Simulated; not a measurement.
An input:

```yaml
crystal:
  lattice:
    - [-1.3807996972, 1.3807996972, 1.3807996972]
    - [1.3807996972, -1.3807996972, 1.3807996972]
    - [1.3807996972, 1.3807996972, -1.3807996972]
  atoms:
    - { symbol: Fe, position: [0.0, 0.0, 0.0] }
hamiltonian:
  xc: pbe
  pseudopotentials:
    kind: paw
    paw:
      Fe: "pseudopotentials/Fe.paw"
basis:
  ecutwfc: 150
  fft_grid_basis: typed
kpoints:
  mp_grid: { grid: [16, 16, 16], shift: [0, 0, 0] }
magnetization:
  spin_polarized: false
scf:
  occupations: { method: fermi_dirac, width: 0.1 }
  lower_state_search: "off"
output:
  stress: true
```

Output

```
Warning: basis.ecutwfc = 150 eV is below the records' recommended 420 eV, and the density's cutoff is lower with it unless basis.ecutrho_ratio is high enough to keep the records' density cutoff: compare with a run at a higher cutoff
Warning: basis.ecutrho_ratio 4 (ecutrho = 600 eV, dense FFT grid 10×10×10): the grid does not resolve the core-correction charge of Fe (measure 0.13 e/Å^2.5); warned from 0.08. The energy and each atom's force then go with where the atoms sit on the grid: on a 12-atom cubic HfO2 cell under PBE a rigid shift of all atoms moved the force on Hf by 0.18 eV/Å at 0.48, by 0.036 at 0.24 and by 0.007 at 0.11. If this deck is also warned that a cutoff or its ratio is below what is recommended, mend that before anything below. First try basis.xc_grid, which is 1 on this run (the dense grid itself), where it is not refused (2, then 3). Above 1 the core-correction charge is laid on the exchange–correlation grid, and this warning is never given, whether or not the level is enough: its absence clears nothing. Test the level that you keep as below, above all under a meta-GGA. That key's page has a check by the forces of two runs, which can only reject a level. A larger basis.ecutrho_ratio can raise measure and error alike: a --dry-run at basis.xc_grid: 1 prints this line at no cost. To test a result, follow "To test a result" on basis.ecutrho_ratio's page in the input reference, which also says what the measure is; its shift on this grid is (0.014286, 0.028571, 0.042857), in fractions of the lattice vectors of the cell that is solved
Engine: dft, x86_64-unknown-linux-gnu
Pseudopotentials: kind: paw
Pseudopotential: Fe, paw, valence charge 16, recommended cutoff 420 eV (normal) 
Functional definition: PBE
  parameter kappa = 0.804
  parameter beta = 0.06672455060314922
  exchange = pbe_x(kappa = kappa, mu = beta*pi^2/3)
  correlation = pbe_c(beta = beta)
Crystal: 1 atoms, lattice volume = 10.531 Å³
Basis set: ecut = 150 eV, 43 PW (Γ)
Bands: 12, of which v1, the nominal top of the filled ones, is band 8 counted from 1 (7 counted from 0)
Symmetry: 48 space group operations
Space group: Im-3m (ITA 229), of the structure as read, at distance tolerance 2.2e-5 Å
k-points: 145 of 4096
Non-local potential: Fe, projectors of the file, l = 0: 3, l = 1: 2, l = 2: 3, l = 3: 1
PAW form: soft (Blöchl's): semilocal exchange-correlation on the pseudo side does not see the compensation charge
PAW one-centre angular grid: Fe, 590 points (default); XC on 64 Gauss nodes
Initial density: superposition of atomic densities (neutral atoms: chi_scale 0, normalization atom), corrected by the library's trained network
Initial wavefunctions: pseudopotential atomic-orbital guess
Functional: x = pbe(κ = 0.804, μ = 0.2195149727645171), c = pbe(β = 0.06672455060314922)
SCF iter   1: F=—  HF=-4419.704892 eV  |F-HF|=—  |Δ(HF+E_count)|=         —  Δρ=8.05e-1  dr2=3.17e1  ethr=1.77e-3  ⟨swp⟩=1.1  Hψ=6358  notcnv=0
SCF iter   2: F=—  HF=-4405.179677 eV  |F-HF|=—  |Δ(HF+E_count)|=    1.45e1  Δρ=3.07e-1  dr2=3.88e0  ethr=1.77e-3  ⟨swp⟩=2.2  Hψ=4650  notcnv=0  defer=19
SCF iter   3: F=—  HF=-4402.135844 eV  |F-HF|=—  |Δ(HF+E_count)|=    3.04e0  Δρ=4.00e-2  dr2=1.13e-1  ethr=1.77e-3  ⟨swp⟩=2.4  Hψ=4451  notcnv=0  defer=18
SCF iter   4: F=—  HF=-4402.097885 eV  |F-HF|=—  |Δ(HF+E_count)|=   3.80e-2  Δρ=7.14e-3  dr2=2.69e-3  ethr=7.06e-4  ⟨swp⟩=2.1  Hψ=3100  notcnv=0  defer=20
SCF iter   5: F=—  HF=-4402.096738 eV  |F-HF|=—  |Δ(HF+E_count)|=   1.15e-3  Δρ=1.04e-3  dr2=5.51e-5  ethr=1.68e-5  ⟨swp⟩=2.1  Hψ=2403  notcnv=0  defer=20
SCF iter   6: F=—  HF=-4402.096727 eV  |F-HF|=—  |Δ(HF+E_count)|=   1.09e-5  Δρ=6.24e-5  dr2=1.69e-7  ethr=3.44e-7  ⟨swp⟩=2.2  Hψ=2384  notcnv=0  defer=21
SCF iter   7: F=-4402.096727 eV  HF=-4402.096727 eV  |F-HF|=2.47e-10  |Δ(HF+E_count)|=   3.02e-8  Δρ=2.58e-6  dr2=3.47e-10  ethr=6.25e-10  ⟨swp⟩=3.0  Hψ=4613  notcnv=0
SCF 1 converged in 7 iterations: F = -4402.096727 eV  dr2 = 3.47e-10
SCF converged after 7 iterations
Free energy (F): -4402.096727 eV
Harris-Foulkes:  -4402.096727 eV  (|F-HF|=2.47e-10)
Internal energy: -4402.063869 eV  (E = F + TS)
E sigma→0 (E₀):  -4402.080298 eV
Entropy (-TS):   -0.032859 eV (-32.859 meV/atom)
Fermi energy:    22.128163 eV
--- Per-component energies (eV) ---
  E_band       = -240.098916
  E_kinetic    = 452.454839
  E_local      = -1891.534338  (includes V_loc(G=0)·N_el)
  E_nonlocal   = 224.433600
  E_hartree    = 766.440142
  E_xc         = -131.741001
  E_vxc        = -169.835500  (∫ρ·V_xc dr)
  E_paw        = -1393.245189  (= ΣΔE_a)
  E_vpaw       = -388.532829  (= ΣTr[D̂ρ^β])
  E_aug_tail   = 0.035749  (compensation charges beyond the density's cutoff)
  E_ewald      = -2428.907670
  E_smearing   = -0.032859  (= −TS)
  E_closure    = 0.000000  (closes the sum)
  Σ components = -4402.096727   (vs F -4402.096727, Δ=0.00e0)
--- Stress (GPa, compression-positive) ---
       89.122027       0.000000       0.000000
       -0.000000      89.122027       0.000000
        0.000000       0.000000      89.122027
  P = ⅓ Tr σ = 89.1220 GPa (891.220 kbar)
```

Launched by

```sh
dft run input.yaml --threads 1 --pin off --max-ram 3584MiB --backend cpu --events-out ev --progress --plain --runs-dir out
```

On 1 thread of Intel(R) Xeon(R) Platinum 8259CL CPU @ 2.50GHz (Skylake/Cascade Lake) (shared host) this took about 1.1 s of wall time and 1 s of CPU time.
